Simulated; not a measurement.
TiO2 with carbon replacing Ti — gradients around a point defect

Defect: carbon replacing Ti, neutral cell, 48 atoms; a supercell of TiO2 (space group Pbcn) built from a computed structure from the Materials Project (it need not be an observed phase), with the ions relaxed around the defect (PBE).

```cif
data_Ti15CO32
_symmetry_space_group_name_H-M 'C2'
_symmetry_Int_Tables_number 5
_cell_length_a 13.3806
_cell_length_b 11.0392
_cell_length_c 9.0907
_cell_angle_alpha 90.000
_cell_angle_beta 132.796
_cell_angle_gamma 90.000
loop_
_atom_site_label
_atom_site_type_symbol
_atom_site_symmetry_multiplicity
_atom_site_Wyckoff_symbol
_atom_site_fract_x
_atom_site_fract_y
_atom_site_fract_z
C C 2 a 0.5000 0.2939 0.0000
Ti2 Ti 2 b 0.0000 0.2169 0.5000
Ti3 Ti 2 a 0.5000 0.6911 0.0000
Ti4 Ti 2 b 0.5000 0.2115 0.5000
Ti5 Ti 4 c 0.2514 0.2849 0.0007
Ti6 Ti 4 c 0.2670 0.7910 0.5330
Ti9 Ti 4 c 0.2658 0.0506 0.7618
Ti11 Ti 4 c 0.2479 0.5337 0.7469
Ti13 Ti 4 c 0.4912 0.9631 0.2397
Ti14 Ti 4 c 0.0062 0.9680 0.7372
O17 O 4 c 0.1653 0.1852 0.5475
O18 O 4 c 0.6797 0.1786 0.0578
O19 O 4 c 0.6652 0.1843 0.5500
O20 O 4 c 0.6648 0.6810 0.0520
O21 O 4 c 0.5677 0.2999 0.1733
O22 O 4 c 0.0849 0.3170 0.7210
O23 O 4 c 0.5796 0.8112 0.2115
O24 O 4 c 0.5805 0.3165 0.7190
O33 O 4 c 0.4113 0.0575 0.7858
O34 O 4 c 0.4173 0.5693 0.3090
O35 O 4 c 0.9152 0.0591 0.8002
O36 O 4 c 0.4153 0.0675 0.3027
O37 O 4 c 0.3344 0.9342 0.9665
O38 O 4 c 0.8372 0.9295 0.4804
O39 O 4 c 0.3359 0.4328 0.9716
O40 O 4 c 0.3323 0.9285 0.4663
```

One atom of each set is listed; the run and its k-mesh use a cell of 48 atoms with edges of 8.67, 8.67, 8.67 Å.

All values are calculated (DFT, r2SCAN, plane waves and PAW, scalar-relativistic, 500 eV cutoff, Γ-centred 3×3×3 k-points, Fermi–Dirac smearing 0.01 eV), not measured.

Conventions: |V_zz| ≥ |V_yy| ≥ |V_xx|, η = (V_xx − V_yy)/V_zz, C_Q = eQV_zz/h.

Moments used: Q(17O) = -25.58 mb; Q(47Ti) = 302.0 mb. A dash for C_Q marks nuclei without such a moment.

The last gradient column comes from a run on the pure host: its own cell of 12 atoms at the same lattice, r2SCAN, 6×5×6 k-points, ions relaxed with PBE. Small differences can come from the two k-meshes.

Question: List the sites by distance from the defect with their parameters.

Answer: The run is not spin-polarised.

```json
{"site": "C", "atoms alike": "1", "distance (Å)": "0.00", "to the next image (Å)": "8.67", "V_zz (10²¹ V/m²)": "-3.67", "η": "0.03", "C_Q (MHz)": "–", "V_zz (η) in the pure host": "Ti 2.89 (0.40)"}
{"site": "O21", "atoms alike": "2", "distance (Å)": "1.17", "to the next image (Å)": "7.79", "V_zz (10²¹ V/m²)": "9.75", "η": "0.12", "C_Q (MHz)": "-6.03", "V_zz (η) in the pure host": "-2.98 (0.53)"}
{"site": "O18", "atoms alike": "2", "distance (Å)": "2.44", "to the next image (Å)": "6.30", "V_zz (10²¹ V/m²)": "2.04", "η": "0.32", "C_Q (MHz)": "-1.26", "V_zz (η) in the pure host": "-2.98 (0.53)"}
{"site": "O39", "atoms alike": "2", "distance (Å)": "2.54", "to the next image (Å)": "6.14", "V_zz (10²¹ V/m²)": "-3.14", "η": "0.51", "C_Q (MHz)": "1.94", "V_zz (η) in the pure host": "-2.98 (0.53)"}
{"site": "O33", "atoms alike": "2", "distance (Å)": "2.98", "to the next image (Å)": "6.03", "V_zz (10²¹ V/m²)": "1.29", "η": "0.53", "C_Q (MHz)": "-0.798", "V_zz (η) in the pure host": "-2.98 (0.53)"}
{"site": "Ti14", "atoms alike": "2", "distance (Å)": "3.11", "to the next image (Å)": "6.39", "V_zz (10²¹ V/m²)": "4.87", "η": "0.38", "C_Q (MHz)": "35.6", "V_zz (η) in the pure host": "2.89 (0.40)"}
{"site": "O35", "atoms alike": "2", "distance (Å)": "3.22", "to the next image (Å)": "5.97", "V_zz (10²¹ V/m²)": "-3.02", "η": "0.88", "C_Q (MHz)": "1.87", "V_zz (η) in the pure host": "-2.98 (0.53)"}
{"site": "Ti5", "atoms alike": "2", "distance (Å)": "3.33", "to the next image (Å)": "6.38", "V_zz (10²¹ V/m²)": "-3.00", "η": "0.54", "C_Q (MHz)": "-21.9", "V_zz (η) in the pure host": "2.89 (0.40)"}
{"site": "O24", "atoms alike": "2", "distance (Å)": "3.39", "to the next image (Å)": "5.86", "V_zz (10²¹ V/m²)": "-2.94", "η": "0.64", "C_Q (MHz)": "1.82", "V_zz (η) in the pure host": "-2.98 (0.53)"}
{"site": "Ti6", "atoms alike": "2", "distance (Å)": "3.57", "to the next image (Å)": "6.31", "V_zz (10²¹ V/m²)": "6.64", "η": "0.55", "C_Q (MHz)": "48.5", "V_zz (η) in the pure host": "2.89 (0.40)"}
{"site": "Ti2", "atoms alike": "1", "distance (Å)": "4.98", "to the next image (Å)": "4.98", "V_zz (10²¹ V/m²)": "-3.09", "η": "0.60", "C_Q (MHz)": "-22.6", "V_zz (η) in the pure host": "2.89 (0.40)"}
{"site": "O23", "atoms alike": "2", "distance (Å)": "5.32", "to the next image (Å)": "5.52", "V_zz (10²¹ V/m²)": "-2.94", "η": "0.61", "C_Q (MHz)": "1.82", "V_zz (η) in the pure host": "-2.98 (0.53)"}
```

The nearest sites are listed, then the nearest (where missing) and the farthest of each element, and those where the tensor moves most: 12 of 26 sites, with |V_zz| up to 4.32 on the others.

Against the pure host, among the host's own atoms, the gradient tensor moves most on O21 at 1.17 Å, by 8.64 along its most changed direction (V_zz from -2.98 to 9.75, now along another axis); on O23, the farthest listed (5.32 Å), it moves by 0.83. On O21, O18, O33, Ti5, Ti6 and Ti2 the largest value lies along another axis than in the host, so the two V_zz can't be compared directly.

The impurity has 2 O at 1.17 Å, angle 174°; also 4 Ti at 3.11–3.33 Å. It stands 0.9 Å off the host's site.

The defect repeats with the cell of 48 atoms, so it feels its images. Ti2 and O23 lie about as near to a second image as to the first, so V_zz and η there (zeros too) aren't those beside a lone defect. The relaxation keeps the site symmetry 2 of the start, so the impurity can move only along its axis; a start off the site could end lower. Where η is near 1 the sign of V_zz means little. At these positions the forces reach 0.8 eV/Å with r2SCAN.

Hardware: 4 threads of AMD EPYC 9R45 (Zen 5) (x86_64; 90 cores open to the job, memory cap 8.0 GiB, no GPU), a shared host with a load of 0.5 a core. Wall time 52 s, CPU time 3.3 min, peak memory 4.2 GiB.
